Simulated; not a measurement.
Stackings of close-packed layers of Cd (one atom a layer), each relaxed to a stress under 0.05 GPa; h and k mark layers whose two neighbours have the same or different letters; energies count from the stacking AB (P6_3/mmc).

Level of theory: DFT PBE, scalar-relativistic, plane waves, PAW.

Cutoff 420 eV, Gaussian smearing of 0.10 eV, energies at zero smearing, symmetry of each start kept, no spin polarisation.

| start | atoms | k mesh | excess energy (meV/atom) | excess energy on a denser mesh (meV/atom) | spacing of like layers (Å) | a (Å) | denser mesh |
| --- | --- | --- | --- | --- | --- | --- | --- |
| ABC (kkk) | 3 | 18×18×6 | 7.1 | 7.0 | 2.805 | 3.077 | 30×30×12 |
| ABAC (khkh) | 4 | 18×18×4 | 4.3 | 4.3 | 2.894 | 3.029 | 30×30×8 |
| ABCACB (hkkhkk) | 6 | 18×18×3 | 6.6 | 6.7 | 2.894 | 3.032 | 30×30×6 |
| ABABCBCAC (khhkhhkhh) | 9 | 18×18×2 | - | - | 2.898 | 3.026 | - |
| ABACB (hhkkk) | 5 | 18×18×4 | 4.5 | 5.1 | 2.918 | 3.023 | 30×30×8 |
| ABACAB (hhkhkh) | 6 | 18×18×3 | - | - | 2.910 | 3.019 | - |

Zero in every row: gap on the mesh (eV).

Small energy differences in metals hang on the k mesh (about 10 mJ/m² or 1 to 2 meV/atom on the mesh of the relaxation).

Cost: 6 runs of about 20 core-minutes in all, on Arm Neoverse V1 (shared hosts).